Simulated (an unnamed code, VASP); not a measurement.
# AlP in VASP and in the unnamed code

```
Al P
1.0
     3.86657    0.00000    0.00000
    -1.93328    3.34855    0.00000
     0.00000    0.00000    6.35211
Al P
2 2
Direct
  0.33333 0.66667 0.00016
  0.66667 0.33333 0.50016
  0.33333 0.66667 0.37484
  0.66667 0.33333 0.87484
```

The cell was built by a generator and needn't be a form met in nature.

Alike in both runs: task single point; functional r2SCAN; k mesh 6 × 6 × 4; no spin polarisation.

|  | VASP | unnamed code |
| --- | --- | --- |
| version | VASP 6.6.1 | unnamed code |
| potentials or method | VASP PAW PBE potentials, release 64 (Al, P) | plane waves, PAW |
| plane-wave cutoff (eV) | 520 | 500 |
| occupations | gaussian, width 0.01 eV | fixed |
| valence electrons in the cell | 16 | 16 |

|  | VASP | unnamed code | unnamed code less VASP |
| --- | --- | --- | --- |
| gap on the k mesh at the Fermi level (eV) | 2.30 | 2.30 | -0.005 |
| pressure (GPa) | -0.3 | 0.0 | +0.31 |

Caveats: the PAW data sets were made with another functional, which shifts forces and pressure a little (VASP). A k mesh can miss the band edges. r2SCAN opens gaps a little over a GGA but as a rule still falls short of measured ones.

Time and hardware:

|  | VASP | unnamed code |
| --- | --- | --- |
| wall time | not given | 1.6 s |
| run on | 1 core | 4 threads |
| processor | AMD EPYC 9R45 (Zen 5) | Intel Xeon Platinum 8488C (Sapphire Rapids) |
| launch command | `mpirun -np 1 vasp_std > vasp.out` | `dft run input.yaml --threads 4 --pin off --max-ram 3686MiB --backend cpu --events-out ev --progress --plain --runs-dir out` |

Each time is that of a single run on a shared host, so it is rough. A time includes anything else that the run computed. The unnamed code was a development build. These times show the scale of the cost.
